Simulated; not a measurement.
**A Zr vacancy in cubic perovskite BaZrO3, 39 atoms, charge −4**

A calculation with the program (PAW, plane waves); the settings stand in the input.

Input file:

```yaml
crystal:
  lattice:
    - [8.361961, 0.000000, 0.000000]
    - [0.000000, 8.361961, 0.000000]
    - [0.000000, 0.000000, 8.361961]
  atoms:
    - { symbol: Ba, position: [0.030025, 0.030173, 0.029437] }
    - { symbol: Ba, position: [0.016180, 0.016191, 0.490387] }
    - { symbol: Ba, position: [0.015989, 0.491170, 0.015468] }
    - { symbol: Ba, position: [0.009060, 0.484475, 0.484144] }
    - { symbol: Ba, position: [0.490883, 0.016342, 0.015335] }
    - { symbol: Ba, position: [0.484786, 0.008967, 0.483818] }
    - { symbol: Ba, position: [0.484480, 0.484808, 0.008230] }
    - { symbol: Ba, position: [0.470143, 0.470207, 0.469407] }
    - { symbol: Zr, position: [0.250194, 0.250263, 0.749475] }
    - { symbol: Zr, position: [0.250156, 0.750229, 0.249529] }
    - { symbol: Zr, position: [0.250142, 0.750280, 0.749509] }
    - { symbol: Zr, position: [0.750133, 0.250281, 0.249510] }
    - { symbol: Zr, position: [0.750162, 0.250223, 0.749528] }
    - { symbol: Zr, position: [0.750178, 0.750257, 0.249491] }
    - { symbol: Zr, position: [0.750186, 0.750276, 0.749534] }
    - { symbol: O, position: [0.276123, 0.227574, 0.985390] }
    - { symbol: O, position: [0.223790, 0.273249, 0.513620] }
    - { symbol: O, position: [0.231893, 0.776018, 0.997562] }
    - { symbol: O, position: [0.268380, 0.724510, 0.501352] }
    - { symbol: O, position: [0.724039, 0.266524, 0.997181] }
    - { symbol: O, position: [0.776173, 0.233944, 0.501917] }
    - { symbol: O, position: [0.768654, 0.728245, 0.000173] }
    - { symbol: O, position: [0.731671, 0.772120, 0.498828] }
    - { symbol: O, position: [0.985986, 0.276629, 0.226606] }
    - { symbol: O, position: [0.998219, 0.231683, 0.775341] }
    - { symbol: O, position: [0.997821, 0.723771, 0.266306] }
    - { symbol: O, position: [0.000828, 0.769073, 0.726864] }
    - { symbol: O, position: [0.514340, 0.223513, 0.272724] }
    - { symbol: O, position: [0.502018, 0.268799, 0.723656] }
    - { symbol: O, position: [0.502560, 0.776641, 0.232684] }
    - { symbol: O, position: [0.499465, 0.731465, 0.772037] }
    - { symbol: O, position: [0.226926, 0.986110, 0.275340] }
    - { symbol: O, position: [0.267359, 0.997927, 0.723652] }
    - { symbol: O, position: [0.273711, 0.514426, 0.223228] }
    - { symbol: O, position: [0.232949, 0.502666, 0.775233] }
    - { symbol: O, position: [0.776514, 0.998311, 0.231907] }
    - { symbol: O, position: [0.727103, 0.000908, 0.767311] }
    - { symbol: O, position: [0.723794, 0.502107, 0.267102] }
    - { symbol: O, position: [0.773101, 0.499560, 0.731764] }
  symmetry: { detect: false }
kpoints:
  mp_grid: { grid: [1, 1, 1], shift: [0.25, 0.25, 0.25] }
hamiltonian:
  xc: pbesol
total_charge: -4
scf:
  occupations: { method: fermi_dirac, width: 0.01 }
neb:
  images: 5
  f_tol: 0.06
  max_iterations: 90
  relax_end_points: true
  final_atoms:
    - { symbol: Ba, position: [0.030025, 0.030173, 0.029437] }
    - { symbol: Ba, position: [0.016180, 0.016191, 0.490387] }
    - { symbol: Ba, position: [0.015989, 0.491170, 0.015468] }
    - { symbol: Ba, position: [0.009060, 0.484475, 0.484144] }
    - { symbol: Ba, position: [0.490883, 0.016342, 0.015335] }
    - { symbol: Ba, position: [0.484786, 0.008967, 0.483818] }
    - { symbol: Ba, position: [0.484480, 0.484808, 0.008230] }
    - { symbol: Ba, position: [0.470143, 0.470207, 0.469407] }
    - { symbol: Zr, position: [0.250000, 0.250000, 0.250000] }
    - { symbol: Zr, position: [0.250156, 0.750229, 0.249529] }
    - { symbol: Zr, position: [0.250142, 0.750280, 0.749509] }
    - { symbol: Zr, position: [0.750133, 0.250281, 0.249510] }
    - { symbol: Zr, position: [0.750162, 0.250223, 0.749528] }
    - { symbol: Zr, position: [0.750178, 0.750257, 0.249491] }
    - { symbol: Zr, position: [0.750186, 0.750276, 0.749534] }
    - { symbol: O, position: [0.276123, 0.227574, 0.985390] }
    - { symbol: O, position: [0.223790, 0.273249, 0.513620] }
    - { symbol: O, position: [0.231893, 0.776018, 0.997562] }
    - { symbol: O, position: [0.268380, 0.724510, 0.501352] }
    - { symbol: O, position: [0.724039, 0.266524, 0.997181] }
    - { symbol: O, position: [0.776173, 0.233944, 0.501917] }
    - { symbol: O, position: [0.768654, 0.728245, 0.000173] }
    - { symbol: O, position: [0.731671, 0.772120, 0.498828] }
    - { symbol: O, position: [0.985986, 0.276629, 0.226606] }
    - { symbol: O, position: [0.998219, 0.231683, 0.775341] }
    - { symbol: O, position: [0.997821, 0.723771, 0.266306] }
    - { symbol: O, position: [0.000828, 0.769073, 0.726864] }
    - { symbol: O, position: [0.514340, 0.223513, 0.272724] }
    - { symbol: O, position: [0.502018, 0.268799, 0.723656] }
    - { symbol: O, position: [0.502560, 0.776641, 0.232684] }
    - { symbol: O, position: [0.499465, 0.731465, 0.772037] }
    - { symbol: O, position: [0.226926, 0.986110, 0.275340] }
    - { symbol: O, position: [0.267359, 0.997927, 0.723652] }
    - { symbol: O, position: [0.273711, 0.514426, 0.223228] }
    - { symbol: O, position: [0.232949, 0.502666, 0.775233] }
    - { symbol: O, position: [0.776514, 0.998311, 0.231907] }
    - { symbol: O, position: [0.727103, 0.000908, 0.767311] }
    - { symbol: O, position: [0.723794, 0.502107, 0.267102] }
    - { symbol: O, position: [0.773101, 0.499560, 0.731764] }
```

Launch command:

```sh
dft run in.yaml --threads 8 --pin off --max-ram 118750MiB --runs-dir r --events-out ev --progress --plain --backend cuda --devices 0, --max-vram 170GiB
```

The output:

```
722", "-7.4343", "-7.3362", "-7.2479", "-7.1997", "-7.1639", "-7.0411", "-7.0191", "-6.9580", "-6.6337", "-6.6053", "-6.5532", "-6.5068", "-6.4966", "-6.4358", "-6.4073", "-6.3924", "-6.3795", "-6.3585", "-6.2799", "-6.2135", "-5.7732", "-5.4393", "-5.3715", "-1.6421", "-1.5210", "-1.4392", "-1.4099", "-1.3669", "-1.2953", "-1.2608", "-1.2364", "-1.2009", "-1.1702", "-1.1319", "-1.0948", "-1.0768", "-1.0494", "-1.0097", "-1.0027", "-0.9480", "-0.9276", "-0.8732", "-0.8253", "-0.7748", "-0.7556", "-0.6412", "-0.5234", "5.3861", "5.3936", "5.4036", "5.4252", "5.4461", "5.4921", "5.5026", "5.5434", "5.6023", "5.6697", "5.7172", "5.7720", "6.0308", "6.2704", "6.3018", "6.3364", "6.3503", "6.4350", "6.5058", "6.5691", "6.6096", "6.6604", "6.6992", "6.7506", "6.8366", "6.8737", "6.8864", "6.9493", "7.0032", "7.0778", "7.1011", "7.1839", "7.2118", "7.2647", "7.3639", "7.3989", "7.4529", "7.4783", "7.5346", "7.6253", "7.7004", "7.7541", "7.7723", "7.8105", "7.8337", "7.8635", "7.9015", "7.9406", "7.9681", "7.9902", "8.0393", "8.0627", "8.1248", "8.2004", "8.3032", "8.4221", "8.4576", "8.5118", "8.5313", "8.5904", "8.6239", "8.6583", "8.6957", "8.7539", "8.7980", "8.8488", "8.8966", "8.9646", "9.0552", "9.2068", "9.5545", "9.6923", "12.7751", "12.8990", "12.9365", "13.4299", "13.5488", "13.7734", "13.9015", "14.0063", "14.0943", "14.1519", "14.2045", "14.3022", "14.4337", "14.5306", "14.5761", "14.6435", "14.7390", "14.7477", "14.8969", "14.9384", "14.9600", "15.0329", "15.0983", "15.3169", "15.3691", "15.5009", "15.5798", "15.7091", "15.7915", "15.8365", "15.9045", "15.9991", "16.0649", "16.1098", "16.1818", "16.2859", "16.3755", "16.4292", "16.5425"]
End of that report.
Error: NEB band did not converge after 91 iterations, 2 of which met `neb.f_tol` and sent the band, or an image, back on the path (`neb.climbing`): max|band force component| = 4.99e-1 eV/Å (threshold 6.0e-2); raise `neb.max_iterations` in a new run, which can start from the last band evaluated (`neb.initial_path`, with `crystal.atoms` and `neb.final_atoms` set to its first and last images), add im
a run's events are kept only if it was started with --events-out <file>, and are in that file
```

The calculation stopped without meeting its thresholds.

Cost: the PBEsol path search behind this (39 atoms in its input) lasted 91 s of wall time on one NVIDIA GB200 GPU, with 8 threads of Arm Neoverse V2. The host was shared, so the time is rough. The program was a development build.
